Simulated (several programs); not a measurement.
ZnHgTe2 (ordering on zincblende) from semi-empirical methods to plane-wave DFT

An ordered 4-atom cell of ZnHgTe2 on the zincblende lattice (R3m), relaxed with r2SCAN in the unnamed code, was computed with several methods. The symmetry is R3m (No. 160, trigonal); a = 4.480 Å, c = 22.034 Å in the conventional setting, 31.92 Å³ an atom. Around Zn lie 4 Te at 2.64–2.71 Å; around Hg lie 4 Te at 2.81–2.82 Å; around Te lie 3 Zn at 2.71 Å and 1 Hg at 2.82 Å; around Te lie 1 Zn at 2.64 Å and 3 Hg at 2.81 Å. Values at 0 K without nuclear motion; spin polarisation is off, and the phase may be a hypothetical one.

```yaml
crystal:
  lattice:
    - [2.24017, 1.29336, 7.34482]
    - [-2.24017, 1.29336, 7.34482]
    - [0.00000, -2.58673, 7.34482]
  atoms:
    - { symbol: Zn, position: [0.00089, 0.00089, 0.00089] }
    - { symbol: Hg, position: [0.49800, 0.49800, 0.49800] }
    - { symbol: Te, position: [0.37014, 0.37014, 0.37014] }
    - { symbol: Te, position: [0.88097, 0.88097, 0.88097] }
```

Gaps and times are for a single point on this cell; volume and bulk modulus come from each method's own relaxation or energy curve at fixed shape, which is too stiff where a cell has free coordinates or axes. Times are rough, from shared hosts (Arm Neoverse N1; Arm Neoverse V1). A double dagger marks a value from a curve with shape and coordinates held. PM6 (MOPAC), PM7 (MOPAC), GFN1-xTB (tblite), GFN2-xTB (tblite) treat a cluster of cells at its zone centre, which samples few k points: where these miss a band edge, the gap comes out too large for that reason alone. Gaps from k meshes are read at a limited set of points (mesh, symmetry points, PBE's band edges), so each method's own least gap may be somewhat smaller. Force fields have no electrons; where one was fitted to this phase, its volume and modulus reflect the fit. xTB and the PM methods were fitted mostly to molecules, and can miss a solid's gap by electronvolts. Minimal bases can be far off for gaps. Times of the plane-wave ladder aren't listed, since it ran on unlike processors and cards. d marks a direct gap, i an indirect one (no mark: not told apart), a dash a value that wasn't computed or didn't pass its checks.

| method | kind | gap (eV) | own volume (Å³/atom) | bulk modulus (GPa) | atoms computed | processor time |
| --- | --- | --- | --- | --- | --- | --- |
| CdTeZnSeHgS0.sw (LAMMPS) | force field | – | 30.88 | 49‡ | 4 | – |
| PM7 (MOPAC) | semi-empirical | 9.04 | – | – | cluster | – |
| PM6 (MOPAC) | semi-empirical | 7.36 | – | – | cluster | – |
| GFN1-xTB (tblite) | tight binding | 1.03 | 32.26‡ | 46‡ | cluster | – |
| light PBE (260 eV and a coarse mesh) | light plane-wave | 0 | – | – | 4 | 5.3 s |
| GFN2-xTB (tblite) | tight binding | 1.18 | – | – | cluster | – |
| PBE/single zeta (GPAW) | small basis | 0 | – | – | 4 | – |
| PBE | semilocal | 0 | 33.05 | 38‡ | 4 | – |
| PBE/SZV (CP2K) | small basis | 0.46 d | 34.67‡ | 42‡ | 4 | – |
| r2SCAN | semilocal | 0.36 d | 31.92 | 45‡ | 4 | – |
| PBE/DZVP (CP2K) | small basis | 0.14 d | 33.56‡ | 40‡ | 4 | – |
| PBE+SOC | semilocal | 0.06 i | – | – | 4 | – |
| HSE06 | hybrid | 0.80 d | – | – | 4 | – |

Against HSE06 (0.80 eV) and with closed or daggered gaps left aside, the nearest gap at the points sampled is that of GFN1-xTB (tblite) (+0.23 eV) and the farthest that of PM7 (MOPAC) (+8.24 eV). HSE06 is only a yardstick of convenience, and nearness to it can be luck.

Volumes against r2SCAN's: CdTeZnSeHgS0.sw (LAMMPS) -3.3 %, PBE +3.5 %.

With PBE the bands overlap or touch, or nearly. Semilocal functionals can close a real gap, so this doesn't show a metal; small gaps of other methods may in turn close between the points read or with spin-orbit coupling, and the solid may be a semimetal.

Only the rows marked +SOC include spin-orbit coupling.
